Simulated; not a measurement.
K₂Te (antifluorite) (r2SCAN geometry), in the program:

```cif
data_structure
_symmetry_space_group_name_H-M 'P 1'
_symmetry_Int_Tables_number 1
_cell_length_a 5.7854
_cell_length_b 5.7854
_cell_length_c 5.7854
_cell_angle_alpha 60.000
_cell_angle_beta 60.000
_cell_angle_gamma 60.000
_cell_volume 136.92
loop_
_atom_site_label
_atom_site_type_symbol
_atom_site_fract_x
_atom_site_fract_y
_atom_site_fract_z
_atom_site_occupancy
Te1 Te 0.00000 0.00000 0.00000 1
K1 K 0.25000 0.25000 0.25000 1
K2 K 0.75000 0.75000 0.75000 1
```

G0W0@r2SCAN with 750 empty bands, a screening cutoff of 180 eV and a 4×4×4 mesh (PAW, contour deformation) gives 3.863 eV over the mesh points, from an r2SCAN gap of 2.591 eV; it sums over 767 bands with 749 plane waves in the screening and a wave cutoff of 500 eV. No extrapolation in bands, cutoff or mesh was made for G0W0. The values are computed, spin-unpolarised, and not measurements.

**Question.** Estimate the gap with starting point HSE06, with them a wave cutoff of 420 eV.

**Answer.** 4.063 eV (+0.200 eV), from a Kohn-Sham gap of 2.936 eV.

**Question.** Another run gave a Kohn-Sham gap of 2.591 eV and a G0W0 gap of 3.900 eV, summing over 767 bands with 749 plane waves in the screening and a wave cutoff of 500 eV. What was changed?

**Answer.** Frequency model Godby-Needs pole. Only the quasiparticle gap differs.

**Question.** Estimate the gap with empty bands 1456, screening cutoff 260 eV.

**Answer.** 3.885 eV (+0.022 eV), from a Kohn-Sham gap of 2.591 eV.

**Question.** Estimate the gap with starting point PBE, with them a wave cutoff of 420 eV.

**Answer.** 3.605 eV (-0.258 eV), from a Kohn-Sham gap of 2.182 eV.

Spin-orbit coupling is left out, which matters wherever the heavy atoms make up the band edges.

Cost: 5 timed runs behind this (inputs of 3 atoms) needed 23 to 66 s of wall time each (median 42 s), on one NVIDIA H100 GPU, with 2 threads of AMD EPYC 7R13 (Zen 3). The hosts were shared with other jobs. The program was a development build.
